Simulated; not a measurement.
Runs of the program on NbW. Symmetry: Fm-3m, No. 225, cubic system. The conventional cell has a = 5.359 Å, b = 5.359 Å, c = 5.359 Å, α = 90.00°, β = 90.00°, γ = 90.00°. Nb (site symmetry m-3m) has 6 W at 2.68 Å as nearest neighbours. Around W (site symmetry m-3m) lie 6 Nb at 2.68 Å. The cell was built by a generator and needn't be a form met in nature.

| level | cutoff (eV) | gap on the mesh (eV) | pressure (GPa) |
| --- | --- | --- | --- |
| BLYP | 420 | none | 6.0 |
| RPBE | 420 | none | 2.0 |
| r2SCAN | 500 | none | (b) |
| r2SCAN0 | 500 | none | -6.1 |
| revPBE | 420 | none | 1.2 |
| PBEsol | 420 | none | -6.8 |
| HSE06 | 420 | none | -5.1 |
| LDA | 420 | none | -10.6 |
| PBE0 | 420 | none | (a) |

Alike in all rows: task projected density of states; potentials or basis built-in PAW; no spin polarisation; cell as given; k mesh 5 × 5 × 5; smearing fermi-dirac 0.05 eV; the mesh is coarse, so values aren't converged.

**Question.** Estimate the missing entries.

**Answer.** (a) -5.0; (b) -3.1.

Caveats: all runs use coarse meshes; the PAW data sets come from PBE, with cores solved anew for the run's functional, which leaves a small shift of forces and pressure; the thresholds are loose for stress (some runs).

A k mesh can miss the band edges, and the runs leave out spin-orbit coupling on Nb, W.

A gap of «none» marks a metal or a gap under the smearing width.

Runs at the PBE level aren't shown here.

Cost: 9 timed runs behind this (inputs of 2 atoms) needed 1.5 to 39 s of wall time each (median 1.8 s), on 2 threads of Intel Xeon Platinum 8259CL (Skylake/Cascade Lake). Launch command: `dft run input.yaml --threads 2 --pin off --max-ram 5632MiB --backend cpu --events-out ev --progress --plain --runs-dir out`. The hosts were shared, so the times are rough. The program was a development build.
